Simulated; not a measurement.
CsH (rocksalt) under strain

Rocksalt CsH, relaxed with r2SCAN in a plane-wave code. Space group Fm-3m (No. 225), cubic; conventional cell a = 6.379 Å, 32.44 Å³ an atom. Cs has 6 H at 3.19 Å; H has 6 Cs at 3.19 Å.

The axes x, y and z are those of this cell:
```xyz
2
Lattice="0.0000 3.1893 3.1893 3.1893 0.0000 3.1893 3.1893 3.1893 0.0000" Properties=species:S:1:pos:R:3 pbc="T T T"
Cs    0.0000    0.0000    0.0000
H     3.1893    3.1893    3.1893
```

Unstrained: With PBE the gap is 2.332 eV and direct, at L. r2SCAN gives a direct gap of 2.682 eV at L. With HSE06 the gap is 3.261 eV and direct, at L. Meshes: PBE 8×8×8, r2SCAN 8×8×8, HSE06 6×6×6. Strains are changes of length per length, and xy shears are angles. After each strain the atoms were relaxed again with r2SCAN within the symmetry that the strain leaves, so tilts or polar shifts that break it weren't tested; points keep the names that they have in the unstrained zone. The values are computed, spin-unpolarised, and not measurements.

Changes of the least gap in eV (an overlap counts as a negative gap):
```tsv
strain	volume change (%)	space group	PBE	r2SCAN	HSE06	G0W0@PBE (mesh)	energy rise, r2SCAN (meV/atom)
uniaxial +1.5 % along x	+1.5	I4/mmm	+0.014	+0.015	+0.012	+0.02	0.5
xy shear, engineering strain (angle) -5.0 %	-0.1	Immm	-0.026	-0.015	-0.026	-0.03	1.2
isotropic -1.0 % on every length	-3.0	Fm-3m	-0.035	-0.035	-0.031	-0.05	0.9
epitaxial -2.0 % in the plane normal to [111], free normal strain +1.62 %	-2.4	R-3m	-0.051	-0.035	-0.045	-0.06	1.4
epitaxial -1.5 % in the xy plane, free normal strain +0.27 %	-2.7	I4/mmm	-0.033	-0.033	-0.030	-0.05	1.3
```
Unstrained, G0W0@PBE with 270 empty bands, a screening cutoff of 150 eV and a 4×4×4 mesh gives 4.20 eV on its mesh; the band count follows the volume. G0W0 values are finite-basis, finite-mesh values.

Uniaxial +1.5 % along x, other directions held. HSE06: the gap goes from 3.261 to 3.273 eV (+0.012 eV). Stress change with r2SCAN, compression positive: xx -0.34, yy -0.03, zz -0.03 GPa.

Xy shear, engineering strain (angle) -5.0 %. HSE06: the gap goes from 3.261 to 3.235 eV (-0.026 eV); it turns from direct (L) to indirect (L → L [(0, 1/2, 0)]); the L points, equivalent before, split by 29 meV, and the valence top lies at those like (1/2, 1/2, 1/2); the L points, equivalent before, split by 21 meV, and the conduction bottom lies at those like (0, 1/2, 0); least and direct gap lie within 0.04 eV, so its kind isn't settled. Stress change with r2SCAN, compression positive: xx 0.00, yy 0.00, zz -0.02, xy +0.23 GPa.

Isotropic -1.0 % on every length. HSE06: the gap goes from 3.261 to 3.230 eV (-0.031 eV). Stress change with r2SCAN, compression positive: xx +0.31, yy +0.31, zz +0.31 GPa. For HSE06, dE_g/d ln V = 1.0 eV over this step.

Epitaxial -2.0 % in the plane normal to [111], free normal strain +1.62 %. HSE06: the gap goes from 3.261 to 3.216 eV (-0.045 eV); it turns from direct (L) to indirect (L → L [(1/2, 1/2, 1/2)]); the L points, equivalent before, split by 26 meV, and the valence top lies at those like (0, 0, 1/2); the L points, equivalent before, split by 19 meV, and the conduction bottom lies at those like (1/2, 1/2, 1/2); least and direct gap lie within 0.04 eV, so its kind isn't settled. Stress change with r2SCAN, compression positive: xx +0.24, yy +0.24, zz +0.24, xy -0.12, xz -0.12, yz -0.12 GPa.

Epitaxial -1.5 % in the xy plane, free normal strain +0.27 %. HSE06: the gap goes from 3.261 to 3.231 eV (-0.030 eV). Stress change with r2SCAN, compression positive: xx +0.43, yy +0.43, zz 0.00 GPa.

The runs are scalar-relativistic, without spin-orbit coupling.

The meshes of the hybrids are coarse, so their gaps aren't converged to the digits shown.

Time and hardware: 24 timed runs behind this (inputs of 2 atoms) needed 1.5 s to 2.8 min of wall time each (median 33 s), on 2 threads of Arm Neoverse N1. Among them: PBE single point (6 runs), 1.5 to 4 s each; r2SCAN single point (6 runs), 4.4 to 11 s each; HSE06 single point (6 runs), 97 s to 2.8 min each. Launch command: `dft run input.yaml --threads 2 --pin off --max-ram 2211MiB --backend cpu --events-out ev --progress --plain --runs-dir out`. This isn't a like-for-like benchmark. The hosts were shared, and the program was a development build.
